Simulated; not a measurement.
Theory: DFT PBE, scalar-relativistic, plane waves, PAW. Cutoff 420 eV, Γ-centred 10×10×10 mesh (7-atom cell), Gaussian smearing of 0.10 eV, no spin polarisation.

Energies over the elements count from the elements' standard structures at the same level, with no fitted energy shifts. The references include crystalline Br and crystalline Hg.

Q: Suggest a trial structure for a tetragonal metal with formula K2HgBr4, with a formation energy near −1.05 eV/atom and a density near 3.70 g/cm³, in a cell of 7 atoms.

A: K2HgBr4, space group I4/mmm (No. 139). K is surrounded by 4 Br at 3.26 Å and 4 Br at 3.83 Å; around Hg lie 4 Br at 2.80 Å; Br on a site of symmetry mmm is surrounded by 2 Hg at 2.80 Å and 4 K at 3.83 Å; Br on a site of symmetry -4m2 is surrounded by 4 K at 3.26 Å.

```xyz
7
Lattice="-2.7959 2.7959 8.5988 2.7959 -2.7959 8.5988 2.7959 2.7959 -8.5988" Properties=species:S:1:pos:R:3 pbc="T T T"
K     0.0000    0.0000   11.2225
K     0.0000    0.0000    5.9751
Hg    0.0000    0.0000    0.0000
Br    2.7959    0.0000    0.0000
Br    0.0000    2.7959    0.0000
Br    2.7959    0.0000    4.2994
Br    0.0000    2.7959    4.2994
```

* Volume per atom: 38.41 Å³
* Density: 3.70 g/cm³
* Energy over the elements: −1.05 eV/atom
* Gap on the 10×10×10 mesh of the 7-atom cell: 0 eV (a metal)

The cell was found from a structure generator's guess, not taken from experiment. The answer needn't be unique; the calculation gave this one.

Spin–orbit coupling, which can matter for Hg, is left out. The reference form of Br is held partly by dispersion forces, which this level lacks. Symmetry constrained the relaxation, so the result can be a saddle point.

Wall time of the runs with 7 atoms in the input, where recorded: PBE single point, 5.1 s; PBE cell relaxation (2 runs), 90 s to 4.8 min each. They ran on one thread of Intel Xeon Platinum 8488C (Sapphire Rapids). Launch command: `dft run input.yaml --threads 1 --pin off --max-ram 2560MiB --backend cpu --events-out ev --progress --plain --runs-dir out`. The times give a sense of scale, and aren't a controlled comparison. The hosts were shared, and the program was a development build.
